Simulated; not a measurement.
TeF4 with sulfur replacing F — gradients around a point defect

Defect: sulfur replacing F, cell charge -1, 40 atoms; a supercell of TeF4 (space group P2_12_12_1) built from a computed structure from the Materials Project (it need not be an observed phase), with the ions relaxed around the defect (PBE).

```yaml
crystal:
  lattice:
    - [0.00000, 6.19096, 9.31712]
    - [5.27244, 0.00000, 9.31712]
    - [5.27244, 6.19096, 0.00000]
  atoms:
    - { symbol: Te, position: [0.71667, 0.90029, 0.28349] }
    - { symbol: Te, position: [0.23834, 0.37507, 0.75255] }
    - { symbol: Te, position: [0.88577, 0.23547, 0.11445] }
    - { symbol: Te, position: [0.41048, 0.71424, 0.59352] }
    - { symbol: Te, position: [0.11432, 0.26432, 0.38825] }
    - { symbol: Te, position: [0.60747, 0.77638, 0.89193] }
    - { symbol: Te, position: [0.25493, 0.61886, 0.21752] }
    - { symbol: Te, position: [0.77454, 0.10166, 0.74901] }
    - { symbol: F, position: [0.22363, 0.72560, 0.97975] }
    - { symbol: F, position: [0.77887, 0.16722, 0.50037] }
    - { symbol: S, position: [0.48378, 0.54330, 0.40312] }
    - { symbol: F, position: [0.91447, 0.12580, 0.93315] }
    - { symbol: F, position: [0.50870, 0.42968, 0.09619] }
    - { symbol: F, position: [0.03487, 0.92219, 0.65311] }
    - { symbol: F, position: [0.25319, 0.99532, 0.40627] }
    - { symbol: F, position: [0.75669, 0.48108, 0.95047] }
    - { symbol: F, position: [0.08847, 0.19458, 0.94300] }
    - { symbol: F, position: [0.59587, 0.72105, 0.45052] }
    - { symbol: F, position: [0.67815, 0.10672, 0.27291] }
    - { symbol: F, position: [0.18318, 0.58648, 0.75763] }
    - { symbol: F, position: [0.23560, 0.47373, 0.16676] }
    - { symbol: F, position: [0.78481, 0.92803, 0.71294] }
    - { symbol: F, position: [0.13273, 0.40028, 0.01074] }
    - { symbol: F, position: [0.59722, 0.95682, 0.54001] }
    - { symbol: F, position: [0.48925, 0.26840, 0.79611] }
    - { symbol: F, position: [0.95639, 0.78837, 0.32996] }
    - { symbol: F, position: [0.94474, 0.26901, 0.58788] }
    - { symbol: F, position: [0.44393, 0.78648, 0.10528] }
    - { symbol: F, position: [0.93750, 0.52277, 0.44129] }
    - { symbol: F, position: [0.43993, 0.03457, 0.92322] }
    - { symbol: F, position: [0.48227, 0.08016, 0.23676] }
    - { symbol: F, position: [0.99658, 0.53515, 0.74051] }
    - { symbol: F, position: [0.93128, 0.32430, 0.26080] }
    - { symbol: F, position: [0.43072, 0.83965, 0.79313] }
    - { symbol: F, position: [0.21793, 0.21027, 0.56789] }
    - { symbol: F, position: [0.70999, 0.74491, 0.06519] }
    - { symbol: F, position: [0.28823, 0.43605, 0.46113] }
    - { symbol: F, position: [0.82714, 0.92294, 0.00013] }
    - { symbol: F, position: [0.06770, 0.99115, 0.20136] }
    - { symbol: F, position: [0.58366, 0.50164, 0.72171] }
```

Atoms are numbered from 1 in the order listed; like atoms form one site, named after its first atom.

The defect sits at fractional position (0.4838, 0.5433, 0.4031).

Method: Kohn–Sham DFT, r2SCAN, plane waves and PAW, scalar-relativistic, 500 eV cutoff, Γ-centred 3×3×3 k-points, Fermi–Dirac smearing 0.01 eV, cell charge -1.

V_zz is the principal component of the electric field gradient with the largest magnitude, η = (V_xx − V_yy)/V_zz and C_Q = eQV_zz/h.

Moments used: Q(33S) = -69.40 mb. A dash for C_Q marks nuclei without such a moment.

Question: List the sites by distance from the defect with their parameters.

Answer: The run is not spin-polarised.

```json
{"site": "S", "atoms alike": "1", "distance (Å)": "0.00", "V_zz (10²¹ V/m²)": "16.69", "η": "0.01", "C_Q (MHz)": "-28.0"}
{"site": "Te4", "atoms alike": "1", "distance (Å)": "2.23", "V_zz (10²¹ V/m²)": "-68.7", "η": "0.21", "C_Q (MHz)": "–"}
{"site": "F28", "atoms alike": "1", "distance (Å)": "2.84", "V_zz (10²¹ V/m²)": "19.13", "η": "0.12", "C_Q (MHz)": "–"}
{"site": "F10", "atoms alike": "1", "distance (Å)": "2.94", "V_zz (10²¹ V/m²)": "16.75", "η": "0.12", "C_Q (MHz)": "–"}
{"site": "F13", "atoms alike": "1", "distance (Å)": "2.94", "V_zz (10²¹ V/m²)": "15.99", "η": "0.04", "C_Q (MHz)": "–"}
{"site": "F37", "atoms alike": "1", "distance (Å)": "2.96", "V_zz (10²¹ V/m²)": "14.47", "η": "0.17", "C_Q (MHz)": "–"}
{"site": "Te1", "atoms alike": "1", "distance (Å)": "5.59", "V_zz (10²¹ V/m²)": "-40.1", "η": "0.07", "C_Q (MHz)": "–"}
{"site": "F38", "atoms alike": "1", "distance (Å)": "5.77", "V_zz (10²¹ V/m²)": "14.14", "η": "0.37", "C_Q (MHz)": "–"}
```

The nearest sites are listed, then the nearest (where missing) and the farthest of each element: 8 of 40 sites, with |V_zz| up to 44.2 on the others.

In the pure host the sites of F and Te aren't cubic and carry a gradient already, which isn't given here, so their values aren't the defect's effect alone.

The impurity has 1 Te at 2.23 Å. It stands 0.6 Å off the host's site.

The defect repeats with the cell of 40 atoms, so it feels its images. Te1 and F38 lie about as near to a second image as to the first, so V_zz and η there (zeros too) aren't those beside a lone defect. A uniform background compensates the cell's charge. Without spin–orbit coupling the gradients at and beside Te can be off by some per cent, at some sites by more. At these positions the forces reach 0.8 eV/Å with r2SCAN.

Timing: the run behind this (40 atoms in its input) needed 3.9 min of wall time on 4 threads of Intel Xeon at 2.7 GHz, with a peak memory of 5.2 GiB. Launch command: `dft run input.yaml --threads 4 --pin off --max-ram 8192MiB --backend cpu --events-out ev --progress --plain --runs-dir out`. The machine was shared, so the time is rough. The program was a development build.
